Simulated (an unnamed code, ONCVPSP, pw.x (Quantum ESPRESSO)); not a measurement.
From atom to crystal: ONCV potential for tungsten (W)

* Element: tungsten
* Generator: ONCVPSP 4.0.1.1 (patched build)
* Type: optimised norm-conserving Vanderbilt (ONCV)
* Functional: PBE
* Relativity: scalar-relativistic
* Frozen core: [Kr] 4d10 4f14
* Valence charge: 14
* Reference configuration: 5s2 5p6 5d4 6s1.5 (charge +0.5)
* Partial waves: 5s+6s: rc 1.55 bohr, ncon 4, nbas 7, qcut 9.3 1/bohr, 2 projectors; 5p: rc 2.05 bohr, ncon 4, nbas 7, qcut 8.3 1/bohr, 1 projector; 5d: rc 1.65 bohr, ncon 3, nbas 6, qcut 5.3 1/bohr, 2 projectors, debl 1.6 Ha
* Local potential: polynomial inside 1.15 bohr (lpopt 5, dvloc0 -1 Ha)
* Core correction: none

Atomic tests: cutoffs needed: 28 Ha and 32 Ha (the cutoffs (Ha) at which the residual kinetic energy of the hardest occupied pseudo-wave falls to 1 and 0.1 mHa per electron); ghost test: no bound ghost flagged; GHOST(+) flagged for s at 122.4 eV; largest excitation error: -3.2 meV (all-electron minus pseudo) for 5s2 5p6 5d5 6s1, out of 4 test configurations.

Crystal test: bcc W in pw.x 7.5, no spin, 14³ k-points, Fermi–Dirac smearing 0.01 Ry, cutoffs 75/300 Ry. The reference is all-electron LAPW (unnamed code) with the same functional, mesh and smearing; V0 and B0 come from Birch–Murnaghan fits to the pressures at five volumes. Errors are pseudo minus all-electron; Δ is the rms difference of the E(V) curves that follow from these fits, minima aligned, over ±6 % about the mean V0. Mesh and smearing are coarse, so the numbers serve the comparison and aren't converged zero-temperature values; the lattice is a test structure that the element need not adopt.

```json
{"V (Å³/atom)": "15.323", "P all-electron (GPa)": "17.51", "P pseudo (GPa)": "7.06"}
{"V (Å³/atom)": "15.727", "P all-electron (GPa)": "8.35", "P pseudo (GPa)": "-1.48"}
{"V (Å³/atom)": "16.130", "P all-electron (GPa)": "0.30", "P pseudo (GPa)": "-8.98"}
{"V (Å³/atom)": "16.533", "P all-electron (GPa)": "-6.79", "P pseudo (GPa)": "-15.55"}
{"V (Å³/atom)": "16.936", "P all-electron (GPa)": "-13.02", "P pseudo (GPa)": "-21.30"}
```

All-electron: a0 = 3.184 Å (V0 = 16.15 Å³/atom), B0 = 300.6 GPa.

Pseudopotential: mean pressure error (GPa): -9.32; a0 (Å): 3.152; a0 error (%): -1.03; B0 error (%): +5.8; Δ (meV/atom): 33.3. This is a poor potential for the solid.

Question: At the middle volume, how do free energy and pressure move when the wave cutoff is lowered (ecutrho kept at four times it)?

Answer:

```tsv
cutoff (Ry)	shift of F (meV/atom)	shift of P (GPa)
34	+2160.7	-65.89
45	+409.3	-18.83
60	+30.5	-1.64
```

The run at the middle volume (104 k-points, 9 iterations) took about 43 s on one core of a shared host (Neoverse-N1, 64 threads, 124 GiB, load 57).
